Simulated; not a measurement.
**ZrTi: computed DOS**

```cif
data_structure
_symmetry_space_group_name_H-M 'P 1'
_symmetry_Int_Tables_number 1
_cell_length_a 3.0582
_cell_length_b 3.0582
_cell_length_c 4.1660
_cell_angle_alpha 90.000
_cell_angle_beta 90.000
_cell_angle_gamma 90.000
_cell_volume 38.96
loop_
_atom_site_label
_atom_site_type_symbol
_atom_site_fract_x
_atom_site_fract_y
_atom_site_fract_z
_atom_site_occupancy
Ti1 Ti 0.00000 0.00000 0.00000 1
Zr1 Zr 0.50000 0.50000 0.50000 1
```

The runs use the primitive cell with vectors (3.058, 0.000, 0.000), (0.000, 3.058, 0.000), (0.000, 0.000, 4.166) Å, to which the k mesh refers.

The conventional cell has a = 3.058 Å, b = 3.058 Å, c = 4.166 Å, α = 90.00°, β = 90.00°, γ = 90.00°. Ti (atom 1) has 8 Zr at 3.00 Å and 4 Ti at 3.06 Å as nearest neighbours. Zr (atom 2) is surrounded by 8 Ti at 3.00 Å and 4 Zr at 3.06 Å.

The structure comes from a relaxation in the same program, started in the L10 type, and has space group P4/mmm. Whether it is a known phase or the ground state wasn't checked.

Method: DFT, PBEsol, all-electron LAPW, scalar-relativistic.

Numerical set-up: a Γ-centred 13×13×10 k mesh, Fermi–Dirac smearing of 0.05 eV, basis error target 0.25 meV/atom, no spin polarisation.

States per eV and cell, averaged over 0.6 eV, from -5.8 to 0.0 eV, with energies (bin centres) from the Fermi level; empty bins are left out. The partial columns, the largest 4 alone, are projections on Löwdin-orthogonalised atomic shells (those that the program's projection atoms carry: the occupied ones and, for some elements, an empty d or f shell; other empty shells have no column), summed over atoms of an element. Weights on diffuse s and p shells depend on that basis and aren't pure angular character.

```csv
E (eV),total,Zr 4d,Ti 3d,Zr 5s,Ti 4s
-5.6,0.07,0.00,0.00,0.03,0.03
-5.0,0.17,0.00,0.00,0.08,0.07
-4.4,0.27,0.01,0.00,0.12,0.11
-3.8,0.41,0.04,0.02,0.17,0.15
-3.2,0.95,0.31,0.12,0.21,0.28
-2.6,1.89,0.84,0.42,0.26,0.31
-2.0,2.16,1.01,0.80,0.20,0.10
-1.4,2.59,1.29,1.09,0.10,0.04
-0.8,2.47,1.15,1.15,0.02,0.04
-0.2,2.88,1.08,1.44,0.08,0.10
```

Q: Which of the resolved shells contributes most within 0.3 eV of the Fermi level?

A: Ti 3d, with 53 % of all states there; Zr 4d follows with 35 %.

Q: Where is the centre of the filled Zr 4d states between -14 eV and the top of the filled states?

A: -1.45 eV from the Fermi level.

The run behind this (2 atoms in its input) took 1.9 min of wall time on one thread of AMD EPYC (Zen 3), with a peak memory of 0.68 GiB. The command was `dft run input.yaml --threads 1 --pin off --max-ram 2048MiB --backend cpu --events-out ev --progress --plain --runs-dir out`. The host was shared, and the program was a development build.
